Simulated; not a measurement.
# Al: from a guess to a relaxed structure

The task: take a trial cell of Al to zero force and stress.

Method: DFT PBE, scalar-relativistic, plane waves, PAW.

### Step 1. Starting point

The structure is trigonal, space group P-31m (No. 162). The conventional cell has a = 6.791 Å, b = 6.791 Å, c = 5.038 Å, α = 90.00°, β = 90.00°, γ = 120.00°. Around Al (site symmetry 3) lie 5 Al at 2.38 to 2.64 Å. Al (site symmetry m) is surrounded by 5 Al at 2.38 to 2.72 Å.

Coordinates:

```cif
data_structure
_symmetry_space_group_name_H-M 'P 1'
_symmetry_Int_Tables_number 1
_cell_length_a 6.7910
_cell_length_b 6.7910
_cell_length_c 5.0384
_cell_angle_alpha 90.000
_cell_angle_beta 90.000
_cell_angle_gamma 120.000
_cell_volume 201.23
loop_
_atom_site_label
_atom_site_type_symbol
_atom_site_fract_x
_atom_site_fract_y
_atom_site_fract_z
_atom_site_occupancy
Al1 Al 0.33333 0.66667 0.23802 1
Al2 Al 0.33333 0.66667 0.76198 1
Al3 Al 0.66667 0.33333 0.76198 1
Al4 Al 0.66667 0.33333 0.23802 1
Al5 Al 0.32491 0.00000 0.63169 1
Al6 Al 0.00000 0.32491 0.63169 1
Al7 Al 0.67509 0.67509 0.63169 1
Al8 Al 0.00000 0.67509 0.36831 1
Al9 Al 0.67509 0.00000 0.36831 1
Al10 Al 0.32491 0.32491 0.36831 1
```

Recipe of the guess: 5-connected net of one element (P-31m, No. 162). Lengths come from tabulated atomic sizes and are only a guess.

### Step 2. A first look at the guess

The input, input.yaml:

```yaml
crystal:
  lattice:
    - [6.79104466, 0.0, 0.0]
    - [-3.39552233, 5.8812172, 0.0]
    - [0.0, 0.0, 5.0384266]
  atoms:
    - { symbol: Al, position: [0.33333333, 0.66666667, 0.23801924] }
    - { symbol: Al, position: [0.33333333, 0.66666667, 0.76198076] }
    - { symbol: Al, position: [0.66666667, 0.33333333, 0.76198076] }
    - { symbol: Al, position: [0.66666667, 0.33333333, 0.23801924] }
    - { symbol: Al, position: [0.32490542, 0.0, 0.6316917] }
    - { symbol: Al, position: [0.0, 0.32490542, 0.6316917] }
    - { symbol: Al, position: [0.67509458, 0.67509458, 0.6316917] }
    - { symbol: Al, position: [0.0, 0.67509458, 0.3683083] }
    - { symbol: Al, position: [0.67509458, 0.0, 0.3683083] }
    - { symbol: Al, position: [0.32490542, 0.32490542, 0.3683083] }
basis:
  ecutwfc: 420
kpoints:
  mp_grid: { grid: [3, 3, 4] }
hamiltonian:
  xc: pbe
scf:
  occupations: { method: gaussian, width: 0.1 }
  lower_state_search: "off"
output:
  forces: true
  stress: true
  eigenvalues: true
```

On the command line:

```
dft run input.yaml --threads 1 --pin off --max-ram 2560MiB --backend cpu --events-out ev --progress --plain --runs-dir out
```

What it wrote, cut to the lines that bear on the results:

```text
Warning: RAYON_NUM_THREADS=1 ignored (pool sized by the plan → 1); use --threads N
[...]
Pseudopotentials: kind: paw
Pseudopotential: Al, paw, valence charge 3, recommended cutoff 420 eV (normal), Al.paw
Functional definition: PBE
[...]
Crystal: 10 atoms, lattice volume = 201.233 Å³
Basis set: ecut = 420 eV, 3941 PW (Γ), exchange–correlation on 96×96×72 points (8 copies of the dense FFT grid, shifted against one another)
Bands: 25, of which v1, the nominal top of the filled ones, is band 15 counted from 1 (14 counted from 0)
Symmetry: 12 space group operations
Space group: P-31m (ITA 162), of the structure as read, at distance tolerance 5.9e-5 Å
k-points: 10 of 36
[...]
Fermi energy:    5.334682 eV
[...]
--- Forces (eV/Å), atoms counted from 1 ---
  atom   1  Al    -0.00000000     0.00000000    -0.29822500
  atom   2  Al    -0.00000000     0.00000000     0.29822500
  atom   3  Al     0.00000000    -0.00000000     0.29822500
  atom   4  Al     0.00000000    -0.00000000    -0.29822500
  atom   5  Al    -1.66301758     0.00000000    -0.55419714
  atom   6  Al     0.83150879    -1.44021547    -0.55419714
  atom   7  Al     0.83150879     1.44021547    -0.55419714
  atom   8  Al    -0.83150879     1.44021547     0.55419714
[...]
--- Stress (GPa, compression-positive) ---
       18.569300       0.000000      -0.000000
       -0.000000      18.569300       0.000000
       -0.000000       0.000000      10.525615
  P = ⅓ Tr σ = 15.8881 GPa (158.881 kbar)
--- Band table (eV; the first three rows and the last of 10) ---
[... band rows left out ...]
[...]
```

Run time: 8.2 s. Hardware: 1 thread of Intel Xeon at 2.50GHz (Skylake/Cascade Lake), shared host; peak memory 0.39 GiB.

The probe gives pressure 15.9 GPa, largest force 1.75 eV/Å, gap on this mesh none (metal). A guess like this is first relaxed loosely on the coarse mesh.

### Step 3. A loose first relaxation

Edit input.yaml of step 2 so:

```diff
@@ -29 +29,6 @@
   eigenvalues: true
+relax:
+  adjacent_minimum: "off"
+  f_tol: 0.04
+  max_steps: 70
+  cell: { stress_tol: 0.4 }
```

On the command line:

```
dft run input.yaml --threads 1 --pin off --max-ram 2560MiB --backend cpu --events-out ev --progress --plain --runs-dir out
```

What it wrote:

```text
Warning: RAYON_NUM_THREADS=1 ignored (pool sized by the plan → 1); use --threads N
Engine: dft, x86_64-unknown-linux-gnu
Pseudopotentials: kind: paw
Pseudopotential: Al, paw, valence charge 3, recommended cutoff 420 eV (normal), Al.paw
Functional definition: PBE
  parameter kappa = 0.804
  parameter beta = 0.06672455060314922
  exchange = pbe_x(kappa = kappa, mu = beta*pi^2/3)
  correlation = pbe_c(beta = beta)
Crystal: 10 atoms, lattice volume = 201.233 Å³
Basis set: ecut = 420 eV, 3941 PW (Γ), exchange–correlation on 96×96×72 points (8 copies of the dense FFT grid, shifted against one another)
Bands: 25, of which v1, the nominal top of the filled ones, is band 15 counted from 1 (14 counted from 0)
Symmetry: 12 space group operations
Space group: P-31m (ITA 162), of the structure as read, at distance tolerance 5.9e-5 Å
k-points: 10 of 36
Non-local potential: Al, projectors of the file, l = 0: 2, l = 1: 2, l = 2: 1
PAW form: soft (Blöchl's): semilocal exchange-correlation on the pseudo side does not see the compensation charge
PAW one-centre angular grid: Al, 110 points (default); XC on 64 Gauss nodes
Initial density: superposition of atomic densities (neutral atoms: chi_scale 0, normalization atom), corrected by the library's trained network
Initial wavefunctions: pseudopotential atomic-orbital guess
Functional: x = pbe(κ = 0.804, μ = 0.2195149727645171), c = pbe(β = 0.06672455060314922)
SCF iter   1: F=—  HF=-5367.465657 eV  |F-HF|=—  |Δ(HF+E_count)|=         —  Δρ=2.68e-3  dr2=3.14e-2  ethr=1.77e-3  ⟨swp⟩=7.8  Hψ=1519  notcnv=0
preconditioner: auto → Kerker (q_TF=auto, 1.987 Å⁻¹)  [metal: Δε(μ)=0.041 eV  Ē_g=6.299 eV  σ=0.100 eV  W_gap=0.22  n_scr=26 (ndim 8)  ℏωp=14.3 eV  f_vac=0.000  D(μ)=5.83/eV (n_scr^D=44)]
SCF iter   2: F=—  HF=-5367.464604 eV  |F-HF|=—  |Δ(HF+E_count)|=   1.05e-3  Δρ=1.57e-3  dr2=9.56e-3  ethr=1.05e-4  ⟨swp⟩=1.0  Hψ=330  notcnv=0
SCF iter   3: F=—  HF=-5367.463867 eV  |F-HF|=—  |Δ(HF+E_count)|=   7.37e-4  Δρ=2.58e-4  dr2=5.29e-4  ethr=3.19e-5  ⟨swp⟩=2.7  Hψ=360  notcnv=0
SCF iter   4: F=—  HF=-5367.463833 eV  |F-HF|=—  |Δ(HF+E_count)|=   3.36e-5  Δρ=1.16e-4  dr2=1.02e-4  ethr=1.76e-6  ⟨swp⟩=2.7  Hψ=349  notcnv=0
SCF iter   5: F=—  HF=-5367.463833 eV  |F-HF|=—  |Δ(HF+E_count)|=   2.63e-7  Δρ=3.39e-5  dr2=5.40e-6  ethr=3.41e-7  ⟨swp⟩=2.4  Hψ=335  notcnv=0
SCF iter   6: F=—  HF=-5367.463729 eV  |F-HF|=—  |Δ(HF+E_count)|=   1.04e-4  Δρ=1.23e-5  dr2=6.05e-7  ethr=1.80e-8  ⟨swp⟩=2.0  Hψ=352  notcnv=0
SCF iter   7: F=-5367.463730 eV  HF=-5367.463730 eV  |F-HF|=2.18e-8  |Δ(HF+E_count)|=   7.98e-7  Δρ=3.19e-6  dr2=4.51e-8  ethr=3.33e-10  ⟨swp⟩=11.3  Hψ=1350  notcnv=0
SCF 1 converged in 7 iterations: F = -5367.463730 eV  dr2 = 4.51e-8
relax step   1: F+E_penalty+E_count = -5367.46373022 eV  Δ(F+E_penalty+E_count) = +0.000e0 eV  max|allowed force component| = 1.663e0 eV/Å  Δτ_max = 0.0000 Å  P = +15.888 GPa  Ω = 201.233 Å³  (7 SCF iters, dr2 threshold 1.00e-7 eV, accepted)
Crystal: 10 atoms, lattice volume = 230.017 Å³
Basis set: ecut = 420 eV, 4499 PW (Γ), exchange–correlation on 96×96×72 points (8 copies of the dense FFT grid, shifted against one another)
Initial density: handed on by an earlier stage of this run
Initial wavefunctions: those handed on with the density
iter 1 solved again at ethr=1.85e-3 eV; its pass at ethr=3.10e-3 eV (dr2=5.54e-1 eV) is discarded
SCF iter   1: F=—  HF=-5369.781553 eV  |F-HF|=—  |Δ(HF+E_count)|=         —  Δρ=7.13e-3  dr2=5.49e-1  ethr=1.85e-3  ⟨swp⟩=1.0  Hψ=1823  notcnv=0
preconditioner: auto → Kerker (q_TF=auto, 1.943 Å⁻¹)  [metal: Δε(μ)=0.072 eV  Ē_g=5.883 eV  σ=0.100 eV  W_gap=0.36  n_scr=26 (ndim 8)  ℏωp=13.4 eV  f_vac=0.000  D(μ)=7.78/eV (n_scr^D=58)]
SCF iter   2: F=—  HF=-5369.676156 eV  |F-HF|=—  |Δ(HF+E_count)|=   1.05e-1  Δρ=4.01e-3  dr2=1.78e-1  ethr=1.83e-3  ⟨swp⟩=1.0  Hψ=250  notcnv=0
SCF iter   3: F=—  HF=-5369.631368 eV  |F-HF|=—  |Δ(HF+E_count)|=   4.48e-2  Δρ=7.28e-4  dr2=4.17e-3  ethr=5.94e-4  ⟨swp⟩=2.3  Hψ=422  notcnv=0
SCF iter   4: F=—  HF=-5369.632210 eV  |F-HF|=—  |Δ(HF+E_count)|=   8.42e-4  Δρ=2.84e-4  dr2=7.85e-4  ethr=1.39e-5  ⟨swp⟩=2.6  Hψ=417  notcnv=0
SCF iter   5: F=—  HF=-5369.632341 eV  |F-HF|=—  |Δ(HF+E_count)|=   1.31e-4  Δρ=1.04e-4  dr2=6.90e-5  ethr=2.62e-6  ⟨swp⟩=2.2  Hψ=335  notcnv=0
SCF iter   6: F=—  HF=-5369.632463 eV  |F-HF|=—  |Δ(HF+E_count)|=   1.22e-4  Δρ=2.72e-5  dr2=2.99e-6  ethr=2.30e-7  ⟨swp⟩=2.0  Hψ=356  notcnv=0
SCF iter   7: F=-5369.632474 eV  HF=-5369.632473 eV  |F-HF|=6.30e-7  |Δ(HF+E_count)|=   1.04e-5  Δρ=8.22e-6  dr2=3.23e-7  ethr=3.33e-9  ⟨swp⟩=9.4  Hψ=1344  notcnv=0
SCF 2 converged in 7 iterations: F = -5369.632474 eV  dr2 = 3.23e-7
relax step   2: F+E_penalty+E_count = -5369.63247357 eV  Δ(F+E_penalty+E_count) = -2.169e0 eV  max|allowed force component| = 4.918e-1 eV/Å  Δτ_max = 0.0638 Å  P = +5.013 GPa  Ω = 230.017 Å³  energy of the carried Pulay correction = -7.722e-3 eV  (7 SCF iters, dr2 threshold 1.00e-6 eV, accepted)
Crystal: 10 atoms, lattice volume = 253.424 Å³
Basis set: ecut = 420 eV, 4891 PW (Γ), exchange–correlation on 96×96×72 points (8 copies of the dense FFT grid, shifted against one another)
iter 1 solved again at ethr=3.33e-4 eV; its pass at ethr=3.10e-3 eV (dr2=9.99e-2 eV) is discarded
SCF iter   1: F=—  HF=-5370.223455 eV  |F-HF|=—  |Δ(HF+E_count)|=         —  Δρ=3.92e-3  dr2=9.58e-2  ethr=3.33e-4  ⟨swp⟩=1.4  Hψ=1884  notcnv=0
preconditioner: auto → LDOS  [insulator: Δε(μ)=0.204 eV  Ē_g=5.728 eV  σ=0.100 eV  W_gap=0.76  n_scr=26 (ndim 8)  ℏωp=12.8 eV  f_vac=0.014  D(μ)=2.04/eV (n_scr^D=8)  ε∞_Penn≈6.0  β→1.0]
SCF iter   2: F=—  HF=-5370.212299 eV  |F-HF|=—  |Δ(HF+E_count)|=   1.12e-2  Δρ=1.76e-3  dr2=3.59e-2  ethr=3.19e-4  ⟨swp⟩=2.0  Hψ=477  notcnv=0
preconditioner: auto → Resta (q_TF=auto, 1.912 Å⁻¹)  ε∞=5.9  [insulator: Δε(μ)=0.148 eV  Ē_g=5.744 eV  σ=0.100 eV  W_gap=0.53  n_scr=26 (ndim 8)  ℏωp=12.8 eV  f_vac=0.010  D(μ)=2.06/eV (n_scr^D=8)  ε∞_Penn≈5.9  β→0.5]
SCF iter   3: F=—  HF=-5370.204278 eV  |F-HF|=—  |Δ(HF+E_count)|=   8.02e-3  Δρ=6.51e-4  dr2=1.86e-3  ethr=1.20e-4  ⟨swp⟩=2.8  Hψ=385  notcnv=0
SCF iter   4: F=—  HF=-5370.204608 eV  |F-HF|=—  |Δ(HF+E_count)|=   3.30e-4  Δρ=1.17e-4  dr2=9.51e-5  ethr=6.21e-6  ⟨swp⟩=2.3  Hψ=391  notcnv=0
SCF iter   5: F=—  HF=-5370.204699 eV  |F-HF|=—  |Δ(HF+E_count)|=   9.13e-5  Δρ=3.21e-5  dr2=7.31e-6  ethr=3.17e-7  ⟨swp⟩=2.5  Hψ=372  notcnv=0
SCF iter   6: F=-5370.204717 eV  HF=-5370.204716 eV  |F-HF|=1.46e-6  |Δ(HF+E_count)|=   1.67e-5  Δρ=7.85e-6  dr2=4.41e-7  ethr=3.33e-9  ⟨swp⟩=9.4  Hψ=1399  notcnv=0
SCF 3 converged in 6 iterations: F = -5370.204717 eV  dr2 = 4.41e-7
relax step   3: F+E_penalty+E_count = -5370.20471741 eV  Δ(F+E_penalty+E_count) = -5.722e-1 eV  max|allowed force component| = 2.493e-1 eV/Å  Δτ_max = 0.1222 Å  P = +1.042 GPa  Ω = 253.424 Å³  energy of the carried Pulay correction = -1.329e-2 eV  (6 SCF iters, dr2 threshold 1.00e-6 eV, accepted)
[... 13 lines left out ...]
relax step   4: F+E_penalty+E_count = -5370.35503699 eV  Δ(F+E_penalty+E_count) = -1.503e-1 eV  max|allowed force component| = 8.827e-2 eV/Å  Δτ_max = 0.2000 Å  P = -0.062 GPa  Ω = 266.802 Å³  energy of the carried Pulay correction = -1.622e-2 eV  (7 SCF iters, dr2 threshold 1.00e-6 eV, accepted)
[... 10 lines left out ...]
relax step   5: F+E_penalty+E_count = -5370.36910739 eV  Δ(F+E_penalty+E_count) = -1.407e-2 eV  max|allowed force component| = 3.172e-2 eV/Å  Δτ_max = 0.0152 Å  P = +0.051 GPa  Ω = 267.584 Å³  energy of the carried Pulay correction = -1.639e-2 eV  (5 SCF iters, dr2 threshold 8.75e-7 eV, accepted)
[... 9 lines left out ...]
relax step   6: F+E_penalty+E_count = -5370.43819175 eV  Δ(F+E_penalty+E_count) = -6.908e-2 eV  max|allowed force component| = 3.186e-2 eV/Å  Δτ_max = 0.0000 Å  P = +0.313 GPa  Ω = 267.584 Å³  stress off target by 4.53e-1 GPa  SCF on the basis re-selected at this cell (its energy is not comparable with the rows above)  (4 SCF iters)
[... 11 lines left out ...]
relax step   7: F+E_penalty+E_count = -5370.44369622 eV  Δ(F+E_penalty+E_count) = -5.504e-3 eV  max|allowed force component| = 1.448e-2 eV/Å  Δτ_max = 0.0166 Å  P = -0.095 GPa  Ω = 271.911 Å³  energy of the carried Pulay correction = -9.627e-4 eV  (5 SCF iters, dr2 threshold 5.13e-7 eV, accepted)
Basis set: ecut = 420 eV, 5347 PW (Γ), exchange–correlation on 108×108×80 points (8 copies of the dense FFT grid, shifted against one another)
iter 1 solved again at ethr=1.55e-6 eV; its pass at ethr=3.10e-3 eV (dr2=4.66e-4 eV) is discarded
SCF iter   1: F=—  HF=-5370.444691 eV  |F-HF|=—  |Δ(HF+E_count)|=         —  Δρ=1.17e-5  dr2=1.80e-7  ethr=1.55e-6  ⟨swp⟩=3.2  Hψ=2157  notcnv=0
eigensolver tolerance schedule: the retry pair's looser diagonalisation over-reported the residual by 2588.73 of it (diagonalisation noise at an unbounded share of the residual, at the tolerance the schedule requests for it); recorded, not acted on — ethr = c·dr2/N_el stays at c = 1.0e-1
preconditioner: auto → LDOS  [metal: Δε(μ)=0.029 eV  Ē_g=5.695 eV  σ=0.100 eV  W_gap=0.16  n_scr=26 (ndim 8)  ℏωp=12.3 eV  f_vac=0.027  D(μ)=5.13/eV (n_scr^D=26)  β→1.0]
SCF iter   2: F=—  HF=-5370.444627 eV  |F-HF|=—  |Δ(HF+E_count)|=   6.33e-5  Δρ=2.21e-6  dr2=3.39e-8  ethr=6.00e-10  ⟨swp⟩=3.0  Hψ=531  notcnv=0
SCF iter   3: F=—  HF=-5370.444627 eV  |F-HF|=—  |Δ(HF+E_count)|=   9.61e-9  Δρ=1.01e-6  dr2=9.06e-9  ethr=2.13e-11  ⟨swp⟩=10.1  Hψ=1307  notcnv=0
SCF iter   4: F=-5370.444627 eV  HF=-5370.444627 eV  |F-HF|=9.97e-10  |Δ(HF+E_count)|=  1.82e-10  Δρ=3.73e-7  dr2=5.86e-10  ethr=2.13e-11  ⟨swp⟩=4.9  Hψ=784  notcnv=0
SCF 8 converged in 4 iterations: F = -5370.444627 eV  dr2 = 5.86e-10
relax step   8: F+E_penalty+E_count = -5370.44462729 eV  Δ(F+E_penalty+E_count) = -9.311e-4 eV  max|allowed force component| = 1.447e-2 eV/Å  Δτ_max = 0.0000 Å  P = -0.094 GPa  Ω = 271.911 Å³  stress off target by 1.23e-1 GPa  SCF on the basis re-selected at this cell (its energy is not comparable with the rows above)  (4 SCF iters)
basis re-selected at this cell: Δ(F+E_penalty+E_count) = -9.311e-4 eV, ΔP = +0.000 GPa vs the last step (what re-selecting the basis moved, of the pressure what is left beyond the Pulay correction that the steps carried, after the strain that the cell walked since its last selection, with what the two solves' SCF thresholds leave and, on support functions, any second-order correction that the steps lacked; it is no measure of the basis error at this ecutwfc). The dense FFT grid was sized anew with the basis: this SCF ran on 54×54×40 points, the steps before it on 50×50×40, so part of this shift can come from that change (see relax.cell in the input reference). This SCF's stress stands 1.23e-1 GPa from its target on what of the cell is left free (relax.cell.stress_tol is 4.00e-1 GPa) and its largest allowed force component is 1.45e-2 eV/Å (relax.f_tol is 4.00e-2 eV/Å): within both
SCF converged after 4 iterations
Free energy (F): -5370.444627 eV
Harris-Foulkes:  -5370.444627 eV  (|F-HF|=9.97e-10)
Internal energy: -5370.418987 eV  (E = F + TS)
E sigma→0 (E₀):  -5370.431807 eV
Entropy (-TS):   -0.025641 eV (-2.564 meV/atom)
Fermi energy:    3.198868 eV
--- Per-component energies (eV) ---
  E_band       = -16.531293
  E_kinetic    = 207.230562
  E_local      = -210.744952  (includes V_loc(G=0)·N_el)
  E_nonlocal   = 109.042195
  E_hartree    = 93.866276
  E_xc         = -384.758301
  E_vxc        = -272.448705  (∫ρ·V_xc dr)
  E_paw        = -4674.061943  (= ΣΔE_a)
  E_vpaw       = -37.342978  (= ΣTr[D̂ρ^β])
  E_aug_tail   = -0.000021  (compensation charges beyond the density's cutoff)
  E_ewald      = -510.992803
  E_smearing   = -0.025641  (= −TS)
  E_closure    = 0.000000  (closes the sum)
  Σ components = -5370.444627   (vs F -5370.444627, Δ=0.00e0)
--- Forces (eV/Å), atoms counted from 1 ---
  atom   1  Al     0.00000000     0.00000000    -0.00372365
  atom   2  Al    -0.00000000     0.00000000     0.00372365
  atom   3  Al    -0.00000000    -0.00000000     0.00372365
  atom   4  Al     0.00000000    -0.00000000    -0.00372365
  atom   5  Al     0.01368563     0.00000000    -0.01446999
  atom   6  Al    -0.00684281     0.01185210    -0.01446999
  atom   7  Al    -0.00684281    -0.01185210    -0.01446999
  atom   8  Al     0.00684281    -0.01185210     0.01446999
  atom   9  Al    -0.01368563     0.00000000     0.01446999
  atom  10  Al     0.00684281     0.01185210     0.01446999
  max |Σ_I F_I| component: 1.21e-17 eV/Å
--- Stress (GPa, compression-positive) ---
       -0.123308       0.000000      -0.000000
        0.000000      -0.123308       0.000000
       -0.000000       0.000000      -0.036601
  P = ⅓ Tr σ = -0.0944 GPa (-0.944 kbar)
--- Band table (eV; the first three rows and the last of 10) ---
  k-point 0: bands = ["-6.0769", "-3.6072", "-2.7358", "-2.7358", "-2.0471", "-2.0471", "-0.8033", "-0.7775", "0.4752", "1.1330", "1.4891", "2.4442", "2.4442", "3.2709", "3.2709", "3.5983", "3.5983", "3.9307", "3.9307", "4.9898", "4.9898", "5.5566", "5.7740", "6.2909", "6.4503"]
  k-point 1: bands = ["-5.9529", "-3.4021", "-2.6593", "-2.6593", "-2.1880", "-1.9895", "-1.9895", "-0.5086", "-0.2345", "1.7263", "1.7263", "1.8879", "2.7666", "2.7666", "3.5253", "3.5253", "3.6708", "4.1456", "4.1456", "4.9409", "5.7652", "6.2792", "6.2792", "6.3014", "6.8553"]
  k-point 2: bands = ["-5.8046", "-3.1001", "-2.8310", "-2.5747", "-2.5747", "-1.9281", "-1.9281", "-1.3513", "-0.1369", "1.2409", "1.2409", "2.3548", "2.3548", "3.1902", "3.5540", "3.5540", "4.2840", "4.2840", "5.3387", "5.6571", "5.8546", "5.8713", "6.4037", "6.7054", "7.1743"]
  k-point 9: bands = ["-5.1287", "-5.1287", "-3.7482", "-1.7917", "-1.7917", "-1.0700", "-1.0700", "-0.4450", "1.0045", "1.0300", "1.6812", "1.6812", "2.1978", "2.1978", "3.1675", "3.1675", "3.1877", "3.1877", "4.2360", "4.7792", "4.9706", "6.0904", "6.7269", "6.7269", "7.2300"]
--- Relaxed structure (6 steps of the walk, 6 accepted, 2 SCFs on fresh bases) ---
  F+E_penalty+E_count = -5370.44462729 eV   max|allowed force component| = 1.447e-2 eV/Å   (the final SCF, on the basis selected at the relaxed cell)
  cell:  # Å, volume = 271.9108 Å³
    - [7.482852323000634, -1.1903542308347252e-33, -9.522833846677802e-33]
    - [-3.741426161500317, 6.480340204485949, 4.761416923338901e-33]
    - [-8.831501951713268e-33, 1.7663003903426535e-33, 5.607399181521671]
  atoms:
    - { symbol: Al, position: [0.33333333333333326, 0.6666666666666665, 0.2350507700733141] }
    - { symbol: Al, position: [0.33333333333333326, 0.6666666666666665, 0.7649492299266856] }
    - { symbol: Al, position: [0.6666666666666665, 0.33333333333333326, 0.7649492299266856] }
    - { symbol: Al, position: [0.6666666666666665, 0.33333333333333326, 0.2350507700733141] }
    - { symbol: Al, position: [0.3310825758666696, 1.179839763028627e-19, 0.5606817748827342] }
    - { symbol: Al, position: [-5.551115123125783e-17, 0.3310825758666695, 0.5606817748827342] }
    - { symbol: Al, position: [0.6689174241333304, 0.6689174241333303, 0.5606817748827342] }
    - { symbol: Al, position: [-1.1102230246251565e-16, 0.6689174241333303, 0.4393182251172655] }
    - { symbol: Al, position: [0.6689174241333306, 1.1798397630286267e-19, 0.4393182251172655] }
    - { symbol: Al, position: [0.33108257586666956, 0.3310825758666695, 0.4393182251172655] }
```

Run time: 69 s. Hardware: 1 thread of Intel Xeon at 2.50GHz (Skylake/Cascade Lake), shared host; peak memory 0.47 GiB.

Step by step:

| step | E - E(step 1) (eV/cell) | largest force component (eV/Å) | pressure (GPa) | volume (Å³) |
| --- | --- | --- | --- | --- |
| 1 | 0.0000 | 1.6630 | 15.89 | 201.23 |
| 2 | -2.1687 | 0.4918 | 5.01 | 230.02 |
| 3 | -2.7410 | 0.2493 | 1.04 | 253.42 |
| 4 | -2.8913 | 0.0883 | -0.06 | 266.80 |
| 5 | -2.9054 | 0.0317 | 0.05 | 267.58 |
| 6 | -2.9745 | 0.0319 | 0.31 | 267.58 |
| 7 | -2.9800 | 0.0145 | -0.09 | 271.91 |
| 8 | -2.9809 | 0.0145 | -0.09 | 271.91 |

Step 1 is the start. Steps 6, 8 each repeat the geometry before them on a plane-wave basis chosen anew, so the energy can jump there without any move.

|  | before | after | change |
| --- | --- | --- | --- |
| a (Å) | 6.791 | 7.483 | +10.2 % |
| b (Å) | 6.791 | 7.483 | +10.2 % |
| c (Å) | 5.038 | 5.607 | +11.3 % |
| volume (Å³/atom) | 20.12 | 27.19 | +35.1 % |
| shortest distance (Å) | 2.385 | 2.569 | +7.7 % |
| space group (0.01 Å) | P-31m | P-31m | same |

Forces and stress were held to the start's 12 operations: a distortion of lower symmetry was not tested.

[end of part 1 of 3]
